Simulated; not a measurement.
Rocksalt SnS, relaxed with r2SCAN, was run in a PAW code under altered settings. All numbers are computed, without spin polarisation but where a row says otherwise.

```xyz
2
Lattice="0.0000 2.9036 2.9036 2.9036 0.0000 2.9036 2.9036 2.9036 0.0000" Properties=species:S:1:pos:R:3 pbc="T T T"
Sn    0.0000    0.0000    0.0000
S     2.9036    2.9036    2.9036
```

The base run's other keys:
```yaml
kpoints:
  mp_grid: { grid: [4, 4, 4] }
hamiltonian:
  xc: hse06
scf:
  occupations: { method: fixed }
  n_extra_bands: 4
```

It takes 14 iterations with 941 plane waves at 420 eV and 8 k points, and leaves a mean stress of -1.85 GPa. The gap over this mesh is 0.513 eV. It ran on 4 threads of Arm Neoverse V2, on a shared host.

Outcomes, with energy and stress as changes against the base:
```csv
setting,outcome,ΔF (meV/atom),Δ mean stress (GPa),gap on the mesh (eV),iterations,wall time
"PBE hybrid, exx coeff 0.1, omega 0.3 1/Å",converged,–,+0.9,0.570,12,5 s
"PBE hybrid, exx coeff 0.3, omega 0.3 1/Å",converged,–,-0.1,0.512,14,5.1 s
scf.exx.ecutfock_ratio: 4,converged,0.0,0.0,0.513,14,4.5 s
"PBE hybrid, exx coeff 0.15, omega 0.5 1/Å",converged,–,+0.8,0.586,11,4.3 s
"PBE hybrid, exx coeff -0.2, omega 0.5 1/Å",refused,–,–,–,–,0.02 s
"kpoints.mp_grid.shift: [0.5, 0.5, 0.5]","converged, warned",-3.3,+1.8,1.672,13,5.6 s
```
A dash marks a value that wasn't obtained or can't be compared. Stress is positive in compression. Its mean hides that meshes of lower symmetry stress the axes unequally. The base took 5.3 s.

- PBE hybrid, exx coeff 0.1, omega 0.3 1/Å. That is 10 % exact exchange, screened with ω = 0.3 1/Å, against HSE06's 25 % screened at 0.208 1/Å. The mean stress moves by +0.9 GPa and the gap on the mesh by +0.058 eV (to 0.570). Totals of different functionals aren't comparable.
- PBE hybrid, exx coeff 0.3, omega 0.3 1/Å. That is 30 % exact exchange, screened with ω = 0.3 1/Å, against HSE06's 25 % screened at 0.208 1/Å. The mean stress moves by -0.1 GPa and the gap on the mesh by -0.001 eV (to 0.512). Totals of different functionals aren't comparable.
- PBE hybrid, exx coeff 0.15, omega 0.5 1/Å. That is 15 % exact exchange, screened with ω = 0.5 1/Å, against HSE06's 25 % screened at 0.208 1/Å. The mean stress moves by +0.8 GPa and the gap on the mesh by +0.073 eV (to 0.586). Totals of different functionals aren't comparable.
- PBE hybrid, exx coeff -0.2, omega 0.5 1/Å. The program doesn't start. Error: invalid value for `hamiltonian.xc.exx.coeff`: must be finite and in (0, 1]; got -0.2
- kpoints.mp_grid.shift: [0.5, 0.5, 0.5]. The free energy moves by -3.3 meV an atom, the mean stress by +1.8 GPa and the gap on the mesh by +1.160 eV (to 1.672). The mesh breaks the crystal's symmetry, so the stress, and any force that symmetry no longer fixes, lose it too. The gap changes mostly because other points are sampled; a mesh that misses a band edge overestimates it. Warned: symmetry narrowed by mesh.

Within 1 meV an atom, 0.1 GPa and 0.005 eV of the base stay: scf.exx.ecutfock_ratio: 4.

No spin-orbit coupling is included; it can move band edges with weight on the heavy atoms by tenths of an eV.

The stress of a hybrid is loosely converged in these runs.

The meshes of the hybrids are coarse, so their gaps aren't converged to the digits shown.
